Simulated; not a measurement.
# BeSe (square AB sheet): how the settings move a single-point run

Question: which choices in the input matter for BeSe (square AB sheet)?

Program: an electronic-structure code. Level of theory: reference: DFT, PBE, PAW with the program's default frozen-core files, scalar-relativistic. These are calculated values, not measurements.

### Step 1. The starting structure

It takes space group P4/mmm (No. 123, tetragonal). The conventional cell has a = 3.263 Å, b = 3.263 Å, c = 16.000 Å, α = 90.00°, β = 90.00°, γ = 90.00°. Be (site symmetry 4/mmm) is surrounded by 4 Se at 2.31 Å. Se (site symmetry 4/mmm) is surrounded by 4 Be at 2.31 Å.

Structure file:

```cif
data_structure
_symmetry_space_group_name_H-M 'P 1'
_symmetry_Int_Tables_number 1
_cell_length_a 3.2635
_cell_length_b 3.2635
_cell_length_c 16.0000
_cell_angle_alpha 90.000
_cell_angle_beta 90.000
_cell_angle_gamma 90.000
_cell_volume 170.41
loop_
_atom_site_label
_atom_site_type_symbol
_atom_site_fract_x
_atom_site_fract_y
_atom_site_fract_z
_atom_site_occupancy
Be1 Be 0.00000 0.00000 0.50000 1
Se1 Se 0.50000 0.50000 0.50000 1
```

### Step 2. Reference

File input.yaml:

```yaml
crystal:
  lattice:
    - [3.263490594, 0.0, 0.0]
    - [0.0, 3.263490594, 0.0]
    - [0.0, 0.0, 16.0]
  atoms:
    - { symbol: Be, position: [0.0, 0.0, 0.5] }
    - { symbol: Se, position: [0.5, 0.5, 0.5] }
kpoints:
  mp_grid: { grid: [11, 11, 1] }
  band_path:
    path:
      - [0.0, 0.0, 0.0]
      - [0.0, 0.5, 0.0]
      - [0.5, 0.5, 0.0]
      - [0.0, 0.0, 0.0]
      - [0.0, 0.0, 0.5]
      - [0.0, 0.5, 0.5]
      - [0.5, 0.5, 0.5]
      - [0.0, 0.0, 0.5]
      - [0.0, 0.5, 0.0]
    npoints: 8
scf:
  occupations: { method: fermi_dirac, width: 0.03 }
hamiltonian:
  xc: pbe
  pseudopotentials: { kind: paw }
output:
  forces: true
  stress: true
  eigenvalues: true
efield:
  axis: 3
  amplitude: 0.1
  dipole_correction: true
```

Command:

```sh
$ dft run input.yaml --threads 2 --pin off --max-ram 4096MiB --backend cpu --events-out ev --progress --plain --runs-dir out
```

### Step 3. Changing settings: symmetry.detect false, occupations.width 0.05, chi_scale 0.1

input.yaml: that of step 2 with these lines changed.

```diff
@@ -8,2 +8,3 @@
     - { symbol: Se, position: [0.5, 0.5, 0.5] }
+  symmetry: { detect: false }
 kpoints:
@@ -23,3 +24,4 @@
 scf:
-  occupations: { method: fermi_dirac, width: 0.03 }
+  occupations: { method: fermi_dirac, width: 0.05 }
+  initial_density: { chi_scale: 0.1 }
 hamiltonian:
```

### Step 4. Changed: lower_state_search standard, ecutwfc 25.7 Ry

input.yaml: that of step 2 with these lines changed.

```diff
@@ -24,2 +24,3 @@
   occupations: { method: fermi_dirac, width: 0.03 }
+  lower_state_search: standard
 hamiltonian:
@@ -31,2 +32,6 @@
   eigenvalues: true
+  write_density: true
+  write_potential: true
+  elf: true
+  volumetric_format: npy
 efield:
@@ -35 +40,3 @@
   dipole_correction: true
+basis:
+  ecutwfc: "25.7 Ry"
```

**Question.** What will these runs give? Wanted: for each run, ending; energy change; gap; force.

As calculated:

```tsv
run	ending	energy change	gap (eV)	force (eV/Å)	cycles	time
reference	converged	0	0.00	0.02	8	9.4 s
1: symmetry.detect false, occupations.width 0.05, chi_scale 0.1	converged	+0.1 meV/atom (σ→0)	0.00	0.02	8	18 s
2: lower_state_search standard, ecutwfc 25.7 Ry	converged	+1.1 meV/atom	0.00	0.02	8	7.5 s
```

Times don't compare one to one where runs were asked for different outputs or read a saved state (see the inputs); cycles may leave out searches for a lower state.

Residual by cycle in the longest SCF loop of each run; runs are numbered as in the table. The quantity is the density residual dr2, in eV.

```tsv
cycle	reference	run 1	run 2
1	0.734	0.466	0.742
2	0.0744	0.0328	0.0879
3	0.00249	0.0396	0.00268
4	3.3e-4	0.00542	4.3e-4
5	2.9e-4	1.4e-4	4.0e-4
6	6.7e-6	2.2e-6	6.9e-6
7	1.5e-6	3.8e-8	1.2e-6
8	9.1e-8	1.2e-9	5.3e-8
```

Run 2 ran under the cutoff that the potentials recommend, as the log warns, so basis error is mixed into its values.

Timing: 3 timed runs behind this (inputs of 2 atoms) needed 7.5 to 18 s of wall time each, on 2 threads of Intel Xeon at 2.7 GHz. The hosts were shared, and the program was a development build.
